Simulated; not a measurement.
**LaTe (rocksalt): other levels of theory at one geometry**

One table from this session's results is given with a row withheld; the runs are named, their logs left out.

Computed with an electronic-structure code (DFT at several levels, plane waves, PAW, unless a step's input says otherwise).

1 further run of the same task is left out (it didn't finish).

### The structure to begin with

It takes space group Fm-3m (No. 225, cubic). The conventional cell has a = 6.487 Å, b = 6.487 Å, c = 6.487 Å, α = 90.00°, β = 90.00°, γ = 90.00°. La (site symmetry m-3m) has 6 Te at 3.24 Å as nearest neighbours. Te (site symmetry m-3m) has 6 La at 3.24 Å as nearest neighbours.

Structure file:

```
La Te
1.0
     0.00000    3.24365    3.24365
     3.24365    0.00000    3.24365
     3.24365    3.24365    0.00000
La Te
1 1
Direct
  0.50000 0.50000 0.50000
  0.00000 0.00000 0.00000
```

This cell comes from an earlier session at PBE: 34.127 Å³/atom at 0.00 GPa, on a 10×10×10 mesh, no gap.

Levels to run: PBE+SOC; r²SCAN; PBEsol; LDA. Hardware: 2 threads of Arm Neoverse N1, shared host.

The first run:

Contents of input.yaml:

```yaml
crystal:
  lattice:
    - [0.0, 3.243651171, 3.243651171]
    - [3.243651171, 0.0, 3.243651171]
    - [3.243651171, 3.243651171, 0.0]
  atoms:
    - { symbol: La, position: [0.5, 0.5, 0.5] }
    - { symbol: Te, position: [0.0, 0.0, 0.0] }
basis:
  ecutwfc: 420
  ecutrho_ratio: 4
kpoints:
  mp_grid: { grid: [10, 10, 10] }
hamiltonian:
  xc: pbe
scf:
  occupations: { method: gaussian, width: 0.05 }
output:
  forces: true
  stress: true
  eigenvalues: true
  populations: true
  hubbard: { sites: [{ species: La, l: f }] }
  dos: { projected: true, de: 0.02 }
  write_density: true
  write_potential: true
  elf: true
  volumetric_format: npy
magnetization:
  noncollinear: true
  spin_orbit: true
```

Run with:

```sh
> dft run input.yaml --threads 2 --pin off --max-ram 3072MiB --backend cpu --events-out ev --progress --plain --runs-dir out
```

Steps of the session up to this table: PBE+SOC; r²SCAN; PBEsol; LDA.

One table of the session follows, with a row left open; its other results are not shown here.

| level | pressure (GPa) |
| --- | --- |
| PBE | 0.0 |
| LDA | -3.8 |
| PBEsol | -2.5 |
| PBE+SOC | 0.0 |
| r²SCAN | ? |

**Question.** Estimate the row for r²SCAN.

**Answer.** pressure (GPa): 0.2. In the column «pressure (GPa)» it is the highest.

The pressure runs from -3.8 GPa (LDA) to 0.2 GPa (r²SCAN); a negative pressure means that level wants a smaller cell, a positive one a larger cell. Total energies of different levels have different zeros and can't be compared.
